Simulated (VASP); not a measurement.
# ZnCl2 (R-3m) in VASP: further runs

One crystal, ZnCl2, is run at these levels: PBE, r2SCAN; tasks: single point.

Everything below comes from runs of VASP 6.6.1. Logs are shortened: lines on timing, memory, paths and dates and some standing lists are left out, and cuts for length are marked.

### Step 1. The cell of the first run

Symmetry: R-3m, No. 166, trigonal system. Conventional cell: a = 3.588 Å, b = 3.588 Å, c = 17.683 Å, α = 90.00°, β = 90.00°, γ = 120.00°. Around Zn (site symmetry -3m) lie 6 Cl at 2.47 Å. Around Cl (site symmetry 3m) lie 3 Zn at 2.47 Å.

The cell was built by a generator and needn't be a form met in nature.

### Step 2. Single point, PBE (hydrostatic strain +1.5%)

Input file INCAR:

```
SYSTEM = ZnCl2
PREC = Accurate
ENCUT = 520
EDIFF = 1E-6
ISMEAR = -1
SIGMA = 0.02
LREAL = .FALSE.
LASPH = .TRUE.
NELM = 100
ALGO = Fast
ISIF = 2
LWAVE = .FALSE.
LCHARG = .FALSE.
GGA = PE
NBANDS = 20
```

Input file KPOINTS:

```
Automatic mesh
0
G
  8 8 8
  0 0 0
```

Input file POSCAR:

```
ZnCl2
1.0
    1.7940594551      1.0358007093      5.8942283302
   -1.7940594551      1.0358007093      5.8942283302
    0.0000000000     -2.0716014187      5.8942283302
Zn Cl
1 2
Direct
    0.0000000000      0.0000000000      0.0000000000
    0.2572063122      0.2572063122      0.2572063122
    0.7427936878      0.7427936878      0.7427936878
```

Potentials or basis: VASP PAW PBE potentials, release 64 (Zn, Cl).

Run with:

```console
$ cat potpaw_PBE.64/Zn/POTCAR potpaw_PBE.64/Cl/POTCAR > POTCAR
$ mpirun -np 1 vasp_std > vasp.out
```

OUTCAR:

```text
SYSTEM = ZnCl2
   PREC = Accurate
   ENCUT = 520
   EDIFF = 1E-6
   ISMEAR = -1
   LREAL = .FALSE.
   LASPH = .TRUE.
   NELM = 100
   ISIF = 2
   GGA = PE

 ion  position               nearest neighbor table
   1  0.000  0.000  0.000-   3 2.47   2 2.47   3 2.47   3 2.47   2 2.47   2 2.47
   2  0.257  0.257  0.257-   1 2.47   1 2.47   1 2.47
   3  0.743  0.743  0.743-   1 2.47   1 2.47   1 2.47

  LATTYP: Found a trigonal (rhomboedric) cell.
 ALAT       =     6.2476763718
 COS(alpha) =     0.8350825510

  Lattice vectors:

 A1 = (   1.7940594551,   1.0358007093,   5.8942283302)
 A2 = (  -1.7940594551,   1.0358007093,   5.8942283302)
 A3 = (   0.0000000000,  -2.0716014187,   5.8942283302)

Analysis of symmetry for initial positions (statically):
=====================================================================
 Subroutine PRICEL returns:
 Original cell was already a primitive cell.

 Routine SETGRP: Setting up the symmetry group for a
 trigonal (rhombohedral) supercell.

 Subroutine GETGRP returns: Found 12 space group operations
 (whereof 12 operations were pure point group operations)
 out of a pool of 12 trial point group operations.

The static configuration has the point symmetry D_3d.

Analysis of symmetry for dynamics (positions and initial velocities):
=====================================================================
 Subroutine PRICEL returns:
 Original cell was already a primitive cell.

 Routine SETGRP: Setting up the symmetry group for a
 trigonal (rhombohedral) supercell.

 Subroutine GETGRP returns: Found 12 space group operations
 (whereof 12 operations were pure point group operations)
 out of a pool of 12 trial point group operations.

The dynamic configuration has the point symmetry D_3d.

 Subroutine INISYM returns: Found 12 space group operations
 (whereof 12 operations are pure point group operations),
 and found     1 'primitive' translations

----------------------------------------------------------------------------------------

                                     Primitive cell

  volume of cell :      65.7190

  direct lattice vectors                    reciprocal lattice vectors
     1.794059455  1.035800709  5.894228330     0.278697564  0.160906114  0.056552498
[... 83 lines left out ...]
   LNONCOLLINEAR =      F non collinear calculations
   LSORBIT =      F    spin-orbit coupling
   LASPH  =      T    aspherical Exc in radial PAW
   ENCUT  =  520.0 eV  38.22 Ry    6.18 a.u.  11.62 11.62 11.62*2*pi/ulx,y,z
   NELM   =    100;   NELMIN=  2; NELMDL= -5     # of ELM steps
   EDIFF  = 0.1E-05   stopping-criterion for ELM
   LREAL  =      F    real-space projection
   EDIFFG = 0.1E-04   stopping-criterion for IOM
   NSW    =      0    number of steps for IOM
   IBRION =     -1    ionic relax: 0-MD 1-quasi-New 2-CG
   NFREE  =      0    steps in history (QN), initial steepest desc. (CG)
   ISIF   =      2    stress and relaxation
   ISYM   =      2    0-nonsym 1-usesym 2-fastsym
   POTIM  = 0.5000    time-step for ionic-motion
   TEBEG  =    0.0;   TEEND  =   0.0 temperature during run
   PSTRESS=    0.0 pullay stress
   NELECT =      26.0000    total number of electrons
   NUPDOWN=      -1.0000    fix difference up-down
   EMIN   =  10.00;   EMAX   =-10.00  energy-range for DOS
   EFERMI =   0.00;   METHOD = LEGACY
   ISMEAR =    -1;   SIGMA  =   0.02  broadening in eV -4-tet -1-fermi 0-gaus
   EFERMI_NEDOS =   21; number of points for ismear=-14 and -15
   IALGO  =     68    algorithm
   IMIX   =      4    mixing-type and parameters
     AMIX     =   0.40;   BMIX     =  1.00
     AMIX_MAG =   1.60;   BMIX_MAG =  1.00
  volume/ion in A,a.u.               =      21.91       147.83
  Fermi-wavevector in a.u.,A,eV,Ry     =   1.201809  2.271090 19.651512  1.444345
  Thomas-Fermi vector in A             =   2.337608
   LORBIT       =      0    0 simple, 1 ext, 2 COOP (PROOUT), +10 PAW based schemes
   GGA     = PE    functional components
   LHFCALC =     F    Hartree Fock is set to
   AEXX    =    0.0000 exact exchange contribution
   IVDW    =     0    specifies the selected vdW correction
   LEPSILON=     F    determine dielectric tensor
   LRPA    =     F    only Hartree local field effects (RPA)
 non-spin polarized calculation
 RMM-DIIS sequential band-by-band and
  energy-cutoff  :      520.00
  volume of cell :       65.72
 maximum number of plane-waves:      1792
 NGX is ok and might be reduce to    48
   NGX = 23   NGY = 23   NGZ = 23

 number of electron      25.9999998 magnetization

 Free energy of the ion-electron system (eV)
  ---------------------------------------------------
  ext. energy  EPLUGINS =         0.00000000
  ---------------------------------------------------
  free energy    TOTEN  =        -7.99507846 eV

  energy without entropy =       -7.99507846  energy(sigma->0) =       -7.99507846

 E-fermi :   0.4973     XC(G=0):  -8.9922

 val. band max:        0.0348266002   @ k =  -0.1250   0.2500   0.1250
 cond. band min:       4.2311186882   @ k =   0.0000   0.0000   0.0000
 fundamental gap:      4.1962920880
 Fermi energy:         0.4973155210

 k-point     1 :       0.0000    0.0000    0.0000
  band No.  band energies     occupation
      1     -14.2302      2.00000
      2     -13.2438      2.00000
      3      -4.9955      2.00000
      4      -4.9753      2.00000
      5      -4.9753      2.00000
      6      -4.5209      2.00000
[... 541 lines left out ...]
     19      10.7987      0.00000
     20      11.8700      0.00000

 [... further k-points ...]

------------------------ aborting loop because EDIFF is reached ----------------------------------------

  FORCE on cell =-STRESS in cart. coord.  units (eV):
  Direction    XX          YY          ZZ          XY          YZ          ZX
  --------------------------------------------------------------------------------------
  -------------------------------------------------------------------------------------
  Total        0.5509461      0.5509461      0.9006956     -0.0000000     -0.0000000      0.0000000
  in kB       13.4316223     13.4316223     21.9582324     -0.0000000     -0.0000000      0.0000000
  external PRESSURE =      16.2738257 kB  Pullay stress =       0.0000000 kB

 VOLUME and BASIS-vectors are now :
 -----------------------------------------------------------------------------
  energy-cutoff  :      520.00
  volume of cell :       65.72
      direct lattice vectors                 reciprocal lattice vectors
     1.794059455  1.035800709  5.894228330     0.278697564  0.160906114  0.056552498
    -1.794059455  1.035800709  5.894228330    -0.278697564  0.160906114  0.056552498
     0.000000000 -2.071601419  5.894228330     0.000000000 -0.321812227  0.056552498

 POSITION                                       TOTAL-FORCE (eV/Angst)
 -----------------------------------------------------------------------------------
      0.00000      0.00000      0.00000         0.000000     -0.000000     -0.000000
      0.00000     -0.00000      4.54810         0.000000      0.000000     -0.133783
      0.00000     -0.00000     13.13459         0.000000     -0.000000      0.133783
 -----------------------------------------------------------------------------------
    total drift:                               -0.000000     -0.000000      0.000000

  FREE ENERGIE OF THE ION-ELECTRON SYSTEM (eV)
  ---------------------------------------------------
  free  energy   TOTEN  =        -7.9950784576 eV

  energy  without entropy=       -7.9950784576  energy(sigma->0) =       -7.99507846
```

stdout:

```text
POSCAR found type information on POSCAR ZnCl
 POSCAR found :  2 types and       3 ions
 scaLAPACK will be used
 LDA part: xc-table for (Slater+PW92), standard interpolation
 POSCAR, INCAR and KPOINTS ok, starting setup
 FFT: planning ... GRIDC
 FFT: planning ... GRID_SOFT
 FFT: planning ... GRID
 WAVECAR not read
 entering main loop
```

It took 3.5 min on 1 thread of Intel Xeon Platinum 8488C (Sapphire Rapids), shared host; peak memory 0.34 GiB.

What came out:

```
Free energy            : -7.9951 eV
Pressure               : 1.6 GPa
Largest force          : 0.134 eV/Å
Band gap on the k mesh : 4.20 eV, indirect (least direct gap 4.30 eV)
```

Forces in eV/Å, atoms in the order of the input:
```
Zn   0.000  0.000  0.000
Cl   0.000  0.000 -0.134
Cl   0.000  0.000  0.134
```

Levels at points of the mesh, in eV from the valence-band top:
| k point | band 11 | band 12 | band 13 | band 14 | band 15 | band 16 |
| --- | --- | --- | --- | --- | --- | --- |
| (0.00, 0.00, 0.00) | -0.19 | -0.10 | -0.10 | 4.20 | 6.50 | 9.09 |
| (0.50, 0.00, 0.00) | -1.64 | -0.59 | -0.22 | 4.95 | 7.73 | 9.70 |
| (0.50, 0.50, 0.00) | -1.39 | -0.07 | -0.04 | 4.45 | 7.13 | 8.78 |
| (0.50, 0.50, 0.50) | -0.54 | -0.04 | -0.04 | 5.14 | 6.58 | 9.26 |

A k mesh can miss the band edges.

### Step 3. Single point, r2SCAN (hydrostatic strain +1.5%)

POSCAR is that of step 2.

Input file INCAR.step1:

```
SYSTEM = ZnCl2
PREC = Accurate
ENCUT = 520
ISMEAR = 0
SIGMA = 0.01
LREAL = .False.
LASPH = .True.
NELM = 100
NBANDS = 20
GGA = PE
ALGO = Normal
EDIFF = 1E-4
LWAVE = .True.
LCHARG = .False.
```

Input file INCAR.step2:

```
SYSTEM = ZnCl2
PREC = Accurate
ENCUT = 520
EDIFF = 1E-7
ISMEAR = 0
SIGMA = 0.01
LREAL = .False.
LASPH = .True.
NELM = 100
ALGO = Normal
ISIF = 2
LWAVE = .False.
LCHARG = .True.
METAGGA = R2SCAN
LMIXTAU = .True.
LELF = .True.
LVHAR = .True.
NBANDS = 20
ISTART = 1
```

Input file KPOINTS:

```
regular mesh
0
Gamma
  8 8 8
  0 0 0
```

Potentials or basis: VASP PAW PBE potentials, release 64 (Zn, Cl).

Run with:

```console
$ cat potpaw_PBE.64/Zn/POTCAR potpaw_PBE.64/Cl/POTCAR > POTCAR
$ cp INCAR.step1 INCAR
$ mpirun -np 1 vasp_std > vasp.out
$ cp INCAR.step2 INCAR
$ mpirun -np 1 vasp_std > vasp.out
```

Wall time 9.4 min (1 thread of Intel Xeon Platinum 8488C (Sapphire Rapids), shared host); peak memory 0.39 GiB.

The run converged. Its results:

```
Free energy            : -24.9635 eV
Pressure               : -0.5 GPa
Band gap on the k mesh : 4.90 eV, indirect (least direct gap 5.01 eV)
```

Stress tensor (GPa, compression positive):
```
-0.83  0.00  0.00
 0.00 -0.83  0.00
 0.00  0.00  0.26
```

Levels at points of the mesh, in eV from the valence-band top:
```
           k point  band 11  band 12  band 13  band 14  band 15  band 16
(0.00, 0.00, 0.00)    -0.19    -0.11    -0.11     4.90     7.19     9.80
(0.50, 0.00, 0.00)    -1.67    -0.60    -0.23     5.56     8.40    10.37
(0.50, 0.50, 0.00)    -1.41    -0.08    -0.05     5.05     7.82     9.36
(0.50, 0.50, 0.50)    -0.55    -0.04    -0.04     5.83     7.29     9.98
```

Caveat: the PAW data sets were made with another functional, which shifts forces and pressure a little.
